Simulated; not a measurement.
CrN:

```
Cr N
1.0
    -1.44812    2.50822    2.82659
     2.89625    0.00000    2.82659
     1.44812    2.50822    0.00000
Cr N
2 2
Direct
  0.00000 0.00000 0.00000
  0.50000 0.50000 0.50000
  0.08333 0.41667 0.25000
  0.58333 0.91667 0.75000
```

The cell comes from a database or a generator and needn't be the stable form of this composition.

The cell isn't the ideal one: another cell of the same crystal, with 4 atoms.

Base run:

- Program: an electronic-structure code
- Functional: r2SCAN
- Potentials or basis: built-in PAW
- Cutoff: 500 eV
- Density cutoff: 2000 eV
- k mesh: 7 × 7 × 7
- Occupations: gaussian, width 0.05 eV
- Spin: collinear spin, antiferromagnetic start
- Starting moments: [3.0, -3.0, 0.0, 0.0] μB
- Hubbard terms: Cr d U = 8 eV

Its results: band gap on the k mesh none (metal or under the smearing width); pressure 5.0 GPa; net moment 0.00 μB per cell; site moments Cr +3.11, -3.11; N -0.00 μB; largest force 0.441 eV/Å.

The run is repeated on the same cell with these changes: functional from r2SCAN to LDA; cutoff from 500 eV to 420 eV; density cutoff from 2000 eV to 1680 eV; hubbard terms from Cr d U = 8 eV to Cr d U = 4 eV. What comes out?

Band gap on the k mesh none (metal or under the smearing width); pressure -28.4 GPa; net moment 0.00 μB per cell; site moments Cr +2.67, -2.67; N -0.00 μB; largest force 0.015 eV/Å.

Several settings changed at once, so the effect can't be laid on one alone.

Caveats: the magnetic or orbital state may not be the lowest; the PAW data sets come from PBE, with cores solved anew for the run's functional, which leaves a small shift of forces and pressure; the pressure on the cell as given is tens of GPa (some runs).

Not every run made on this cell is shown here.

Wall-clock times with 4 atoms in the input: LDA+U single point, 16 s; r2SCAN+U single point, 2.9 min. They ran on 2 threads of Intel Xeon Platinum 8488C (Sapphire Rapids). Launch command: `dft run input.yaml --threads 2 --pin off --max-ram 5632MiB --backend cpu --events-out ev --progress --plain --runs-dir out`. The times give a sense of scale, and aren't a controlled comparison. The hosts were shared, and the program was a development build.
